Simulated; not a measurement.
input.yaml:

```yaml
crystal:
  lattice:
    - [-3.3621954321, 3.3621954321, 5.8752646103]
    - [1.6810977161, -1.6810977161, 2.9376323052]
    - [1.6810977161, 1.6810977161, -2.9376323052]
  atoms:
    - { symbol: Hf, position: [0.0, 0.0, 0.0] }
    - { symbol: C, position: [0.1929864971, 0.3859729942, 0.0] }
    - { symbol: C, position: [0.3070135029, 0.6140270058, 0.0] }
    - { symbol: Hf, position: [0.5, 0.0, 0.0] }
    - { symbol: C, position: [0.6929864971, 0.3859729942, 0.0] }
    - { symbol: C, position: [0.8070135029, 0.6140270058, 0.0] }
basis:
  ecutwfc: 420
  ecutrho_ratio: 4
kpoints:
  mp_grid: { grid: [7, 7, 7] }
hamiltonian:
  xc: pbe
scf:
  occupations: { method: gaussian, width: 0.05 }
output:
  forces: true
  stress: true
  eigenvalues: true
```

Launched as:
```sh
dft run input.yaml --threads 2 --pin off --max-ram 2662MiB --backend cpu --events-out ev --progress --plain --runs-dir out
```

The cell came from substitution into a structure type; whether the compound takes it is for experiment to say.

Before reading the output: what should come out?

Pressure 0.0 GPa, gap on the mesh zero (metallic), largest force component 0.012 eV/Å (PBE, scalar-relativistic).

Output, machine lines left out:

```
Pseudopotentials: kind: paw
Pseudopotential: Hf, paw, valence charge 26, recommended cutoff 420 eV (normal), Hf.paw
Pseudopotential: C, paw, valence charge 4, recommended cutoff 420 eV (normal), C.paw
Crystal: 6 atoms, lattice volume = 66.416 Å³
Basis set: ecut = 420 eV, 1309 PW (Γ), exchange–correlation on 108×54×54 points (8 copies of the dense FFT grid, shifted against one another)
Bands: 41, of which v1, the nominal top of the filled ones, is band 34 counted from 1 (33 counted from 0)
Symmetry: 8 space group operations
Space group: I4/mmm (ITA 139), of the structure as read, at distance tolerance 4.0e-5 Å
k-points: 100 of 343
Initial density: superposition of atomic densities (neutral atoms: chi_scale 0, normalization atom), corrected by the library's trained network
Initial wavefunctions: pseudopotential atomic-orbital guess
Functional: x = pbe(κ = 0.804, μ = 0.21951), c = pbe(β = 0.06672)
```

```
SCF iter   1: F=—  HF=-32446.202913 eV  |F-HF|=—  |Δ(HF+E_count)|=         —  Δρ=4.89e-3  dr2=1.18e-2  ethr=1.77e-3  ⟨swp⟩=5.5  Hψ=13202  notcnv=0  defer=15
SCF iter   2: F=—  HF=-32446.203490 eV  |F-HF|=—  |Δ(HF+E_count)|=   5.77e-4  Δρ=2.82e-3  dr2=3.98e-3  ethr=1.73e-5  ⟨swp⟩=2.0  Hψ=5725  notcnv=0  defer=43
SCF iter   3: F=—  HF=-32446.203848 eV  |F-HF|=—  |Δ(HF+E_count)|=   3.58e-4  Δρ=6.02e-4  dr2=2.72e-4  ethr=5.86e-6  ⟨swp⟩=2.0  Hψ=6478  notcnv=0  defer=43
SCF iter   4: F=—  HF=-32446.203838 eV  |F-HF|=—  |Δ(HF+E_count)|=   9.23e-6  Δρ=3.17e-4  dr2=4.77e-5  ethr=4.01e-7  ⟨swp⟩=2.0  Hψ=7321  notcnv=0  defer=43
SCF iter   5: F=—  HF=-32446.203810 eV  |F-HF|=—  |Δ(HF+E_count)|=   2.84e-5  Δρ=1.27e-4  dr2=8.62e-6  ethr=7.02e-8  ⟨swp⟩=2.4  Hψ=7817  notcnv=0  defer=43
SCF iter   6: F=—  HF=-32446.203812 eV  |F-HF|=—  |Δ(HF+E_count)|=   2.33e-6  Δρ=3.58e-5  dr2=5.87e-7  ethr=1.27e-8  ⟨swp⟩=2.0  Hψ=7314  notcnv=0  defer=43
SCF iter   7: F=-32446.203812 eV  HF=-32446.203812 eV  |F-HF|=2.15e-8  |Δ(HF+E_count)|=   1.07e-7  Δρ=8.54e-6  dr2=4.06e-8  ethr=1.47e-10  ⟨swp⟩=8.0  Hψ=16862  notcnv=0
```

```
SCF 1 converged in 7 iterations: F = -32446.203812 eV  dr2 = 4.06e-8
SCF converged after 7 iterations
Free energy (F): -32446.203812 eV
E sigma→0 (E₀):  -32446.201960 eV
Entropy (-TS):   -0.003705 eV (-0.617 meV/atom)
Fermi energy:    18.448726 eV
--- Per-component energies (eV) ---
  E_band       = 101.325812
  E_kinetic    = 1198.238684
  E_local      = -10990.993036  (includes V_loc(G=0)·N_el)
  E_nonlocal   = -2378.436161
  E_hartree    = 5107.489882
  E_xc         = -791.726727
  E_vxc        = -770.226704  (∫ρ·V_xc dr)
  E_paw        = -14248.125581  (= ΣΔE_a)
  E_vpaw       = 2827.768397  (= ΣTr[D̂ρ^β])
  E_aug_tail   = 0.000023  (compensation charges beyond the density's cutoff)
  E_ewald      = -10342.647191
  E_smearing   = -0.003705  (= −TS)
--- Forces (eV/Å), atoms counted from 1 ---
  atom   1  Hf     0.00000000     0.00000000     0.00000000
  atom   2  C      0.00000000     0.00323483    -0.01169341
  atom   3  C      0.00000000    -0.00323483     0.01169341
  atom   4  Hf     0.00000000     0.00000000     0.00000000
  atom   5  C      0.00000000     0.00323483    -0.01169341
  atom   6  C      0.00000000    -0.00323483     0.01169341
--- Stress (GPa, compression-positive) ---
       -0.327108       0.000000       0.000000
        0.000000      -0.045455      -0.013702
        0.000000      -0.013702       0.363809
  P = ⅓ Tr σ = -0.0029 GPa (-0.029 kbar)
```

It ran for 6.2 s on 2 threads of Arm Neoverse V2 (shared host), peak memory 0.48 GiB.

Absolute energies hang on the potentials; compare differences alone.

No spin–orbit coupling, a notable omission for heavy elements. The k-mesh is coarse, so small energy differences aren't converged.
